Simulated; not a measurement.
A plane-wave DFT run (scalar-relativistic PAW potentials unless the input names others): input and command.

```yaml
crystal:
  lattice:
    - [3.9565383144, 0.0, 0.0]
    - [-1.9782691572, 3.4264626914, 0.0]
    - [0.0, 0.0, 6.0648438218]
  atoms:
    - { symbol: Ga, position: [0.3333333333, 0.6666666667, 0.25] }
    - { symbol: Ga, position: [0.6666666667, 0.3333333333, 0.75] }
    - { symbol: F, position: [0.0, 0.0, 0.25] }
    - { symbol: F, position: [0.0, 0.0, 0.75] }
    - { symbol: F, position: [0.3333333333, 0.6666666667, 0.5461445135] }
    - { symbol: F, position: [0.6666666667, 0.3333333333, 0.0461445135] }
    - { symbol: F, position: [0.3333333333, 0.6666666667, 0.9538554865] }
    - { symbol: F, position: [0.6666666667, 0.3333333333, 0.4538554865] }
basis:
  ecutwfc: 420
kpoints:
  mp_gri: { grid: [12, 12, 6] }
hamiltonian:
  xc: pbe
scf:
  occupations: { method: gaussian, width: 0.02 }
  max_iter: 60
output:
  forces: true
  eigenvalues: true
  stress: true
```

```bash
dft run input.yaml --threads 1 --pin off --max-ram 2560MiB --backend cpu --events-out ev --progress --plain --runs-dir out
```

Task: What is wrong with this input?

Result: The program refuses it, because of a misspelt key (the key kpoints.mp_grid typed as mp_gri). With the key spelt rightly it is accepted.

Abridged log:
```
Error: YAML parse error: error: line 18 column 3: unknown field `mp_gri`, expected one of mp_grid, list, band_path, initial_grid, further_shifts
  --> <input>:18:3
   |
16 |   ecutwfc: 420
17 | kpoints:
18 |   mp_gri: { grid: [12, 12, 6] }
   |   ^ unknown field `mp_gri`, expected one of mp_grid, list, band_path, initial_grid, further_shifts
19 | hamiltonian:
20 |   xc: pbe
   |
```